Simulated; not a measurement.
The calculation used an electronic-structure code, DFT PBE, scalar-relativistic, plane waves, PAW. All cells share a 420 eV cutoff and Γ-centred k meshes spaced about 0.3 Å⁻¹ or finer (0.25 for metals, 2π included). No spin polarisation.

Temperature and zero-point effects are left out.

Two forms of InH2F3 were relaxed alike.

1.

```
In H F
1.0
     2.96195    1.71008    2.45483
    -2.96195    1.71008    2.45483
     0.00000   -3.42017    2.45483
In H F
1 2 3
Direct
  0.50000 0.50000 0.50000
  0.05072 0.05072 0.05072
  0.94927 0.94927 0.94927
  0.50000 0.00000 0.50000
  0.00000 0.50000 0.50000
  0.50000 0.50000 0.00000
```

2.

```
In H F
1.0
     3.38440    0.00000    0.00000
     0.00000    2.54385    5.98053
     0.00000   -2.54385    5.98053
In H F
1 2 3
Direct
  0.50000 0.66410 0.66410
  0.00000 0.04145 0.04145
  0.50000 0.39439 0.39439
  0.50000 0.31588 0.31588
  0.00000 0.26833 0.81585
  0.00000 0.81585 0.26833
```

Question: Which is lower in energy, and by how much?

Answer: Cell 1 is lower, by 75 meV/atom. Cell 1 has space group R-3m (No. 166), 12.4 Å³/atom and a gap of 3.83 eV on its mesh; cell 2 has space group Amm2 (No. 38), 17.2 Å³/atom and a gap of 2.32 eV. Counting F or H atoms around In (for each partner element, those within 1.25 times its shortest distance or 1.15 times the sum of covalent radii, where it is the nearest in units of that sum or under 1.3; a plus sign parts groups by distance over the sum of covalent radii), cell 1 has In 6 and cell 2 has In 4+2. Cell 1 holds H–H pairs as short as in free H₂ molecules (shortest 0.75 Å); in cell 2 the shortest H–H distance is 3.38 Å. In cell 1, around In lie 6 F at 2.10 Å; H is surrounded by 1 H at 0.75 Å; around F lie 2 In at 2.10 Å. In cell 2, In is surrounded by 4 F at 2.63 Å and 2 F at 3.13 Å; H on its first site has 2 F at 1.15 Å; F on a site of symmetry mm2 has 1 H at 0.94 Å; 2 more sites not described. Both come from trial cells of a structure search.

Weakly bound directions are ill-defined at this level, which has no dispersion term (Amm2), and this can change margins and order among such cells. Kohn–Sham gaps at this level usually fall short of measured ones. With hydrogen, zero-point motion can shift such differences by 10 meV/atom or more. Cell 1 has imaginary phonons (to 96i cm⁻¹), so it is a saddle point at this level. A kick in its own cell came back all the same. Other cells relaxed within their symmetry can be saddle points.

Wall times, where recorded: PBE cell relaxation (2 runs, 6 atoms), 25 s to 7.5 min each on one thread; PBE phonon run, 6.3 min on 3 threads. They ran on Arm Neoverse N1. Launch command of the longest: `dft run input.yaml --threads 1 --pin off --max-ram 2560MiB --backend cpu --events-out ev --progress --plain --runs-dir out`. The times give a sense of scale, and aren't a controlled comparison. The hosts were shared with other jobs. The program was a development build.
